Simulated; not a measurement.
A 5-atom cell of In2Te3 built on the tetradymite structure (relaxed group R-3m): a single-point calculation in a PAW code (r2SCAN). The geometry is the r2SCAN+rVV10 minimum.

```yaml
crystal:
  lattice:
    - [2.1370087285, 1.2338025647, 9.7515531511]
    - [-2.1370087285, 1.2338025647, 9.7515531511]
    - [0.0, -2.4676051294, 9.7515531511]
  atoms:
    - { symbol: In, position: [0.599993833, 0.599993833, 0.599993833] }
    - { symbol: In, position: [0.400006167, 0.400006167, 0.400006167] }
    - { symbol: Te, position: [0.7841434599, 0.7841434599, 0.7841434599] }
    - { symbol: Te, position: [0.2158565401, 0.2158565401, 0.2158565401] }
    - { symbol: Te, position: [0.0, 0.0, 0.0] }
kpoints:
  mp_grid: { grid: [8, 8, 8] }
  band_path:
    path:
      - [0.0, 0.0, 0.0]
      - [0.5, 0.5, 0.5]
      - [0.8226611693, 0.1773388307, 0.5]
      - [0.5, -0.1773388307, 0.1773388307]
      - [0.5, 0.0, 0.0]
      - [0.3386694154, -0.3386694154, 0.0]
      - [0.6613305846, 0.0, 0.3386694154]
      - [0.5, 0.0, 0.5]
      - [0.1016008246, -0.1016008246, 0.0]
      - [0.5, -0.0354677661, 0.0354677661]
      - [0.125, 0.125, -0.375]
    npoints: 1
hamiltonian:
  xc: r2scan
scf:
  occupations: { method: fermi_dirac, width: 0.02 }
  n_extra_bands: 5
output:
  forces: true
  stress: true
  eigenvalues: true
```

Some lines of the output have been replaced by numbered gaps.
```
scf.n_extra_bands = 5 over 37 filled bands (N_el = 74.0): the run solves 42 bands
Pseudopotential: In, paw, valence charge 13, recommended cutoff 500 eV (meta_gga)
Pseudopotential: Te, paw, valence charge 16, recommended cutoff 500 eV (meta_gga)
Functional definition: r2SCAN
Crystal: 5 atoms, lattice volume = 154.268 Å³
Basis set: ecut = 500 eV, 3935 PW (Γ), FFT grids on a1−a3, a2−a3, a3
Symmetry: 12 space group operations
Space group: R-3m (ITA 166)
k-points: 65 of 512
SCF 1 converged in 6 iterations: F = -32209.947650 eV  dr2 = 6.81e-8
NSCF: frozen V_eff on 11 k-points
Free energy (F): -32209.947650 eV
Internal energy: -32209.945750 eV  (E = F + TS)
E sigma→0 (E₀):  -32209.946700 eV
Entropy (-TS):   -0.001901 eV (-0.380 meV/atom)
[1]
--- Per-component energies (eV) ---
  E_band       = -898.315206
  E_kinetic    = 1026.479441
  E_local      = -6190.756174
  E_nonlocal   = -193.825949
  E_hartree    = 3387.593608
  E_xc         = -746.222504
  E_vxc        = -546.070453
  E_paw        = -22430.832628
  E_vpaw       = -1803.968312
  E_vtau       = 34.638244
  E_ewald      = -7065.167095
  E_core_change = 2.785658
  E_smearing   = -0.001901
--- Forces (eV/Å), atoms counted from 1 ---
[2]
--- Stress (GPa, compression-positive) ---
[3]
--- Band table (eV; the first three rows and the last of 65) ---
[4]
```

The rows of the band table are 0: (0, 0, 0) = Γ, 1: (0, 0, 1/8), 2: (0, 0, 1/4), 64: (-1/2, -1/2, -1/2) = T.

Task: What stood in the gaps? They hold the forces, the Fermi energy and the band table, the stress.

Result:
```
[1]
Fermi energy:    8.596673 eV
[2]
  atom   1  In      0.00000      0.00000    -0.01461
  atom   2  In      0.00000      0.00000      0.01461
  atom   3  Te      0.00000      0.00000    -0.02839
  atom   4  Te      0.00000      0.00000      0.02839
  atom   5  Te      0.00000      0.00000      0.00000
[3]
        0.834141       0.000000       0.000000
        0.000000       0.834141       0.000000
        0.000000       0.000000       1.014143
  P = ⅓ Tr σ = 0.8941 GPa (8.941 kbar)
[4]
  k-point 0: bands = […, 7.7192, 7.7589, 7.7589, 8.1983, 8.1983, 8.5779, 9.3998, 11.2800, 11.4533, 12.1399, …]
  k-point 1: bands = […, 7.0060, 7.1887, 7.3295, 7.8421, 8.1110, 8.7387, 10.3699, 10.5120, 12.1616, 12.6695, …]
  k-point 2: bands = […, 5.8140, 6.4282, 6.6536, 7.2064, 8.2197, 8.5383, 9.3078, 11.0155, 12.2299, 13.1209, …]
  k-point 64: bands = […, 7.6565, 7.6565, 7.9075, 7.9075, 8.0943, 8.0943, 10.6827, 10.7686, 11.4589, 12.4246, …]
```
The trailing digits, and the zero of the energies, depend on the potentials and thresholds.

With r2SCAN the bands overlap by 0.60 eV (counted from 1, band 37 peaks at Γ–S₀ (0.30 of the way from Γ) and band 38 bottoms out at H₀–L (0.80 of the way from H₀)): no gap. Edges are sought over the mesh and the listed points. The mean pressure at these positions is +0.89 GPa, compression counted positive. The largest force is 0.03 eV/Å.

Run as `dft run input.yaml --threads 2 --pin off --max-ram 29491MiB --backend cpu --events-out ev --progress --plain --runs-dir out`. Wall time 23 s on 2 threads of AMD EPYC 7R13 Processor (Zen 3), on a shared host; peak host memory 1.1 GiB.

Simulation only: spin-unpolarised, and no claim that this is the phase found in nature.

No spin-orbit coupling is included; it can move band edges with weight on the heavy atoms by tenths of an eV.

Overlapping bands make a metal at that level, for which these meshes are coarse; small forces, stresses and energy differences are uncertain.
